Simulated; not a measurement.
# PdTe2: a single-point run

Aim: a sound single-point run of PdTe2. The structure is shown as the input types it. The cell is built on a prototype (CdI2 type) and needn't be the phase found in nature.

Program: an electronic-structure code. Level of theory: density functional or hybrid calculation with the settings of its input, plane waves (as first typed). These are calculated values, not measurements.

3 further runs of the same task are left out: 3 that didn't finish.

## Step 1: The starting structure

Symmetry: P-3m1, No. 164, trigonal system. Conventional cell: a = 4.054 Å, b = 4.054 Å, c = 5.183 Å, α = 90.00°, β = 90.00°, γ = 120.00°. Pd (site symmetry -3m) has 6 Te at 2.71 Å as nearest neighbours. Around Te (site symmetry 3m) lie 3 Pd at 2.71 Å.

Coordinates:

```xyz
3
Lattice="4.0536 0.0000 0.0000 -2.0268 3.5106 0.0000 0.0000 0.0000 5.1831" Properties=species:S:1:pos:R:3 pbc="T T T"
Pd    0.0000    0.0000    0.0000
Te    0.0000    2.3404    1.3640
Te    2.0268    1.1702    3.8191
```

## Step 2: The run

input.yaml

```yaml
crystal:
  lattice:
    - [4.0536363189, 0.0, 0.0]
    - [-2.0268181594, 3.5105520299, 0.0]
    - [0.0, 0.0, 5.1831113035]
  atoms:
    - { symbol: Pd, position: [0.0, 0.0, 0.0] }
    - { symbol: Te, position: [0.3333333333, 0.6666666667, 0.263156041] }
    - { symbol: Te, position: [0.6666666667, 0.3333333333, 0.736843959] }
kpoints:
  mp_grid: { grid: [6, 6, 2] }
hamiltonian:
  xc: hse06
scf:
  occupations: { method: fermi_dirac, width: 0.02 }
  n_extra_bands: 4
  exx: { max_outer_iter: 2 }
output:
  forces: true
  stress: true
  eigenvalues: true
```

On the command line:

```bash
$ dft run input.yaml --threads 4 --pin off --max-ram 3686MiB --backend cpu --events-out ev --progress --plain --runs-dir out
```

What happens when this is run?

The program finished normally, with warnings (filled band counts differ across k points, stress exchange threshold loose, stress scf threshold loose). Its log warns: «output.stress: scf.convergence.dr2_threshold = 1e-7 eV (the SCF's general default) is looser than the 3e-10 eV advised for a printed stress (1e-10 eV for each atom of the ...»

In the input, scf.exx.max_outer_iter is 2. What could go wrong: too low a cap on iterations. It still converged here, which does not make the setting sound.

The test: delete scf.exx.max_outer_iter (the default then holds).

Of two timed runs behind this (inputs of 3 atoms), the shorter needed 12 s of wall time and the longer 16 s, on 4 threads (processor not recorded). For example: HSE06 single point, 12 s. The program was a development build.
